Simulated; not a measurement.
## From formation energies to a reaction energy: NbTe8Mo3

Computed with an electronic-structure code, DFT PBE, scalar-relativistic, plane waves, PAW. All cells share a 420 eV cutoff and Γ-centred k meshes spaced at most about 0.3 Å⁻¹ (about 0.25 or finer for metals, 2π included). Spin is collinear in cells that carry moments; the others ran without spin or lost their moments.

Formation energies are uncorrected and refer to the elements' standard structures at the same level.

These are static total energies at zero pressure. The k mesh leaves some 4 meV/atom of noise in the energy of each metallic cell. Weakly bound directions are ill-defined at this level, which has no dispersion term (NbTe8Mo3 P-6m2, Te2Mo P6_3/mmc, NbTe2 C2/m). These runs have no spin–orbit coupling, which can matter for Te. The reference form of Te is held partly by dispersion forces, which this level lacks. Another magnetic order may lie lower.

A trial structure of NbTe8Mo3 (reached from: Nb/Mo ordered on a cell of Te2Mo; relaxed: space group P-6m2 (No. 187), a = 3.585 Å, c = 34.606 Å) has a formation energy of -0.301 eV/atom. At its composition the lowest mixture among the elements and 10 reference phases computed alike (others may be missing) consists of these:

```json
{"phase": "Te2Mo (P6_3/mmc)", "source": "Materials Project", "ΔE_f (eV/atom)": "-0.267"}
{"phase": "NbTe2 (C2/m)", "source": "COD", "ΔE_f (eV/atom)": "-0.462"}
```

Q: Write the balanced decomposition and find its energy per atom, per formula unit and per mole of formula units.

A: Balancing Nb, Te and Mo gives NbTe8Mo3 → 3 Te2Mo + NbTe2. The left side holds 12 atoms, and the products take 9/12 (Te2Mo) and 3/12 (NbTe2) of them. The mixture therefore lies at 9/12 × (-0.267) + 3/12 × (-0.462) = -0.316 eV/atom. The reaction energy is -0.316 − (-0.301) = -0.015 eV/atom. Times 12 atoms that is -0.180 eV per NbTe8Mo3, and times 96.485 it is -17 kJ per mole of NbTe8Mo3. Decomposition is downhill, so the trial structure is unstable against this mixture. A margin this small is within the errors of the functional.
